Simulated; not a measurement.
CsCl-type FrF

Method: PBE, scalar-relativistic; no spin polarisation; PAW, 600 eV, 10×10×10 k-mesh, Gaussian smearing of 0.05 eV; PAW files: the program's generated set soft_2.

```cif
data_structure
_symmetry_space_group_name_H-M 'P 1'
_symmetry_Int_Tables_number 1
_cell_length_a 3.8152
_cell_length_b 3.8152
_cell_length_c 3.8152
_cell_angle_alpha 90.000
_cell_angle_beta 90.000
_cell_angle_gamma 90.000
_cell_volume 55.53
loop_
_atom_site_label
_atom_site_type_symbol
_atom_site_fract_x
_atom_site_fract_y
_atom_site_fract_z
_atom_site_occupancy
Fr1 Fr 0.00000 0.00000 0.00000 1
F1 F 0.50000 0.50000 0.50000 1
```

The structure was built from a prototype; whether the compound forms in it isn't claimed.

The geometry was relaxed with PBE and stays fixed; the gap of the first row includes a band path, the others are on their meshes. A negative pressure means that the level wants a smaller cell.

| level | k-mesh | gap (eV) | P (GPa) | rough cost (core-min) |
| --- | --- | --- | --- | --- |
| PBE | 10×10×10 | 4.89 | 0.0 | – |
| PBE with spin–orbit coupling | 10×10×10 | 4.75 | -0.1 | 1.3 |
| r²SCAN | 10×10×10 | 5.74 | -1.2 | 0.5 |

Question: And under LDA (10×10×10): gap, pressure?

Answer: Gap 4.61 eV, pressure -4.0 GPa; cost of the order of 17 core-seconds.

Question: And under PBEsol (10×10×10): gap, pressure?

Answer: Gap 4.70 eV, pressure -2.1 GPa; cost of the order of 17 core-seconds.

**Reading the ladder.**

To first order a pressure P at this geometry moves the equilibrium volume by ΔV/V ≈ P/B0, with B0 = 23 GPa from PBE's equation of state: PBE with spin–orbit coupling −0.07/22.6 = −0.3 %, about 27.7 Å³/atom; r²SCAN −1.24/22.6 = −5.5 %, about 26.2 Å³/atom; PBEsol −2.14/22.6 = −9.5 %, about 25.1 Å³/atom (from 27.77). These are estimates, not relaxations, and those over 6 % overshoot where the cell shrinks, since it stiffens.

The pressures rise from LDA over PBEsol to PBE. The gradient terms favour an uneven density and so weaken the binding; PBEsol's are smaller than PBE's, and LDA has none.

Spin–orbit coupling narrows the gap on the mesh by 0.14 eV: it mixes and splits the levels near the band edges, and the outer parts move into the gap.

Kohn–Sham gaps of semilocal functionals lie under measured ones, often by a third or more.

Pressures are a third of the stress tensor's trace; costs are rough, on shared cores.
